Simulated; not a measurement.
Input and steps of a relaxation of cell and atoms on zincblende InAs (a PAW code, PBEsol). It starts from a supercell of the PBEsol minimum, slightly strained and with each coordinate displaced at random by about 0.15 Å.

```yaml
crystal:
  lattice:
    - [0.0335987657, 6.142234995, 6.1130200577]
    - [6.0121548545, -0.0100508207, 6.156669644]
    - [5.9521189771, 6.125848704, 0.0499850567]
  atoms:
    - { symbol: In, position: [0.0012631652, 0.0175694459, 0.0034510696] }
    - { symbol: As, position: [0.1499516389, 0.1186644836, 0.1213641791] }
    - { symbol: In, position: [-0.0112509951, -0.0007435351, 0.518982015] }
    - { symbol: As, position: [0.1132911072, 0.1047217961, 0.6572325792] }
    - { symbol: In, position: [0.0073254818, 0.5267462037, -0.0171718304] }
    - { symbol: As, position: [0.1257963606, 0.6059212277, 0.1096583916] }
    - { symbol: In, position: [0.0244912217, 0.5070125866, 0.5081252149] }
    - { symbol: As, position: [0.1197754797, 0.630952261, 0.6277737496] }
    - { symbol: In, position: [0.484141245, -0.0025359135, 0.0091901398] }
    - { symbol: As, position: [0.6641689159, 0.1441762997, 0.0840059441] }
    - { symbol: In, position: [0.5034905121, 0.0215307432, 0.5301697194] }
    - { symbol: As, position: [0.6404848527, 0.0974627873, 0.6026363692] }
    - { symbol: In, position: [0.4784478314, 0.5168794604, -0.0068826125] }
    - { symbol: As, position: [0.6185513859, 0.6432247692, 0.108417214] }
    - { symbol: In, position: [0.4627665033, 0.553693276, 0.5189279012] }
    - { symbol: As, position: [0.6154029032, 0.6217547811, 0.6406768337] }
kpoints:
  mp_grid: { grid: [4, 4, 4] }
hamiltonian:
  xc: pbesol
scf:
  occupations: { method: fermi_dirac, width: 0.05 }
relax:
  f_tol: 0.01
  cell: {}
  max_steps: 120
```

The trajectory has 6 recorded frames, each with positions in Å and forces in eV/Å. The last, and any step after a large change of cell, is solved on a basis re-selected at its cell; pressure is positive in compression.

Step 1: energy 0.0 meV/atom from step 1, largest force component 7.615 eV/Å, pressure +5.96 GPa
```xyz
16
Lattice="0.0336 6.1422 6.1130 6.0122 -0.0101 6.1567 5.9521 6.1258 0.0500" Properties=species:S:1:pos:R:3:forces:R:3 pbc="T T T"
In    0.1262    0.0287    0.1161   -0.4564    2.4858   -0.2521
As    1.4408    1.6633    1.6533    2.5079   -1.8669   -1.4861
In    3.0842    3.1101   -0.0474   -0.5909   -0.1651    1.1499
As    4.5453    4.7209    1.3701   -0.9930   -0.9245    2.4296
In    3.0649   -0.0655    3.2869   -1.1456   -1.2603   -3.4517
As    4.2998    1.4383    4.5049    3.7128    2.1052    1.5543
In    6.0735    3.2580    3.2966   -2.0150   -1.9491   -2.3945
As    7.5340    4.5750    4.6481    0.9185   -0.1957    0.6252
In    0.0557    3.0300    2.9444   -1.3199    1.4815    2.9826
As    1.3891    4.5926    4.9519    1.7470   -1.4560   -2.8050
In    3.3020    6.3401    3.2369   -5.9027   -7.6151   -7.2922
As    4.1944    7.6247    4.5455    6.7484    6.1395    6.6767
In    3.0827    2.8914    6.1067   -0.0121    1.6907    0.0242
As    4.5333    4.4570    7.7468   -0.1841    1.2298   -0.9223
In    6.4332    6.0157    6.2637   -2.7148    0.2199    0.7107
As    7.5721    7.6984    7.6219   -0.3001    0.0801    2.4506
```

Step 2: energy -285.5 meV/atom from step 1, largest force component 2.610 eV/Å, pressure +1.47 GPa
```xyz
16
Lattice="0.0407 6.1988 6.1627 6.0288 0.0289 6.1744 5.9807 6.1624 0.0771" Properties=species:S:1:pos:R:3:forces:R:3 pbc="T T T"
In    0.1177    0.0731    0.1005   -0.3566    1.1473   -0.4447
As    1.4998    1.6475    1.6454    1.2575   -0.7852   -0.4895
In    3.0844    3.1264    0.0076   -0.5490   -0.0529    0.8906
As    4.5464    4.7349    1.4600   -0.2755   -0.6104    1.3500
In    3.0658   -0.0517    3.2203   -0.3813   -0.1850   -1.9235
As    4.3979    1.5093    4.5486    2.0707    0.7311    0.7834
In    6.0499    3.2500    3.2583   -1.0057   -1.0570   -1.3818
As    7.5679    4.6197    4.6899    0.2398   -0.1575    0.3110
In    0.0424    3.0840    3.0339   -0.5264    0.5512    1.7367
As    1.4383    4.6171    4.9129    1.0016   -0.3945   -1.9421
In    3.2146    6.2632    3.1697   -1.8250   -1.3759   -0.7072
As    4.3492    7.7590    4.6879    2.6099    0.0013    0.6853
In    3.0933    2.9810    6.1449   -0.0519    1.0065    0.1136
As    4.5493    4.5575    7.7651    0.0404    0.8012   -0.6634
In    6.3847    6.0910    6.3323   -2.1152    0.3661    0.1816
As    7.5930    7.7820    7.7437   -0.1333    0.0138    1.5003
```

Step 3: energy -403.6 meV/atom from step 1, largest force component 1.065 eV/Å, pressure +0.87 GPa
```xyz
16
Lattice="0.0414 6.1501 6.1215 6.0100 0.0376 6.1249 5.9823 6.1255 0.0656" Properties=species:S:1:pos:R:3:forces:R:3 pbc="T T T"
In    0.1001    0.0854    0.0585   -0.2121    0.3356   -0.1004
As    1.5373    1.6134    1.6288    0.4984   -0.3219   -0.2605
In    3.0911    3.0590    0.0172   -0.3334    0.1801    0.4950
As    4.5237    4.6946    1.5310   -0.0666   -0.3340    0.3874
In    3.0562   -0.0210    3.1166   -0.1796   -0.0574   -0.7508
As    4.4900    1.5199    4.5542    0.7675    0.2501    0.3653
In    6.0049    3.1808    3.1515   -0.2756   -0.3527   -0.5365
As    7.5406    4.6064    4.6567    0.1628   -0.1262    0.1551
In    0.0252    3.0729    3.0988   -0.0815    0.2571    0.5206
As    1.5154    4.6209    4.7165    0.2992   -0.1620   -0.6254
In    3.1052    6.1661    3.1956   -0.7339   -0.5150   -0.3952
As    4.5195    7.6272    4.6964    1.0649    0.0041    0.2926
In    3.0627    3.0131    6.1112    0.0262    0.4237    0.1117
As    4.5659    4.5782    7.6686   -0.1224    0.2168   -0.1820
In    6.2004    6.1255    6.2514   -0.7607    0.1714   -0.0220
As    7.5722    7.7173    7.7522   -0.0533    0.0305    0.5453
```

Step 4: energy -423.7 meV/atom from step 1, largest force component 0.019 eV/Å, pressure -0.10 GPa
```xyz
16
Lattice="-0.0124 6.0794 6.0852 6.0855 -0.0087 6.0818 6.0935 6.0838 -0.0166" Properties=species:S:1:pos:R:3:forces:R:3 pbc="T T T"
In    0.0459    0.0154    0.0422   -0.0037   -0.0103   -0.0012
As    1.5724    1.5327    1.5610   -0.0043   -0.0015   -0.0007
In    3.0980    3.0457    0.0280    0.0020   -0.0069   -0.0009
As    4.6118    4.5770    1.5481    0.0033   -0.0017    0.0054
In    3.0875   -0.0077    3.0732   -0.0002    0.0032    0.0069
As    4.6080    1.5197    4.5923   -0.0006    0.0018    0.0064
In    6.1273    3.0459    3.0683    0.0072   -0.0022   -0.0018
As    7.6591    4.5594    4.5892    0.0044    0.0037   -0.0048
In    0.0363    3.0428    3.0861    0.0055    0.0003   -0.0051
As    1.5563    4.5686    4.6064    0.0062   -0.0015   -0.0056
In    3.0845    6.0867    3.0823   -0.0059   -0.0118   -0.0154
As    4.6162    7.5997    4.5983   -0.0005    0.0194    0.0146
In    3.0805    3.0356    6.1171   -0.0015    0.0013    0.0033
As    4.6061    4.5557    7.6372    0.0029    0.0031    0.0068
In    6.1408    6.0763    6.1215   -0.0120    0.0056   -0.0042
As    7.6545    7.6074    7.6401   -0.0027   -0.0026   -0.0035
```

Step 5: energy -423.8 meV/atom from step 1, largest force component 0.001 eV/Å, pressure 0.00 GPa
```xyz
16
Lattice="-0.0003 6.0873 6.0878 6.0878 -0.0002 6.0877 6.0880 6.0873 -0.0003" Properties=species:S:1:pos:R:3:forces:R:3 pbc="T T T"
In    0.0467    0.0069    0.0402    0.0002   -0.0005   -0.0002
As    1.5694    1.5282    1.5620   -0.0005   -0.0010   -0.0003
In    3.0917    3.0492    0.0395    0.0000    0.0001    0.0001
As    4.6125    4.5723    1.5616    0.0000   -0.0010    0.0003
In    3.0907    0.0046    3.0829    0.0005    0.0007    0.0005
As    4.6124    1.5272    4.6047    0.0001    0.0000    0.0007
In    6.1340    3.0497    3.0830    0.0007   -0.0001    0.0006
As    7.6571    4.5704    4.6052   -0.0004    0.0001    0.0001
In    0.0466    3.0490    3.0844    0.0004    0.0004   -0.0002
As    1.5681    4.5714    4.6065    0.0005   -0.0005   -0.0005
In    3.0905    6.0931    3.0849    0.0000   -0.0005   -0.0012
As    4.6138    7.6138    4.6065   -0.0006    0.0012    0.0001
In    3.0905    3.0486    6.1271    0.0002    0.0005    0.0005
As    4.6129    4.5700    7.6492   -0.0002    0.0004    0.0006
In    6.1361    6.0919    6.1284   -0.0006    0.0006   -0.0004
As    7.6570    7.6149    7.6502   -0.0003   -0.0006   -0.0007
```

Step 6: energy -423.8 meV/atom from step 1, largest force component 0.001 eV/Å, pressure -0.01 GPa
```xyz
16
Lattice="-0.0003 6.0873 6.0878 6.0878 -0.0002 6.0877 6.0880 6.0873 -0.0003" Properties=species:S:1:pos:R:3:forces:R:3 pbc="T T T"
In    0.0467    0.0069    0.0402    0.0002   -0.0005   -0.0002
As    1.5694    1.5282    1.5620   -0.0005   -0.0010   -0.0003
In    3.0917    3.0492    0.0395    0.0000    0.0001    0.0001
As    4.6125    4.5723    1.5616    0.0000   -0.0010    0.0003
In    3.0907    0.0046    3.0829    0.0005    0.0007    0.0005
As    4.6124    1.5272    4.6047    0.0001    0.0000    0.0007
In    6.1340    3.0497    3.0830    0.0007   -0.0001    0.0006
As    7.6571    4.5704    4.6052   -0.0004    0.0001    0.0001
In    0.0466    3.0490    3.0844    0.0004    0.0004   -0.0002
As    1.5681    4.5714    4.6065    0.0005   -0.0005   -0.0005
In    3.0905    6.0931    3.0849    0.0000   -0.0005   -0.0012
As    4.6138    7.6138    4.6065   -0.0006    0.0012    0.0001
In    3.0905    3.0486    6.1271    0.0002    0.0005    0.0005
As    4.6129    4.5700    7.6492   -0.0002    0.0004    0.0006
In    6.1361    6.0919    6.1284   -0.0007    0.0006   -0.0005
As    7.6570    7.6149    7.6502   -0.0003   -0.0006   -0.0007
```

The walk took 5 steps and changed the volume by +0.8 %. The last SCF, on a fresh basis, lies 424 meV an atom below the first. At the end: space group F-43m (No. 216), cubic; a = 6.088 Å in the conventional setting, 28.20 Å³ an atom. In is surrounded by 4 As at 2.64 Å; As is surrounded by 4 In at 2.64 Å.

It took 54 s on 1 × NVIDIA H100 80GB HBM3 with 2 threads of AMD EPYC 7R13 Processor (Zen 3), with other jobs on the host; peak host memory 1.3 GiB.

No spin polarisation and no zero-point or thermal motion.
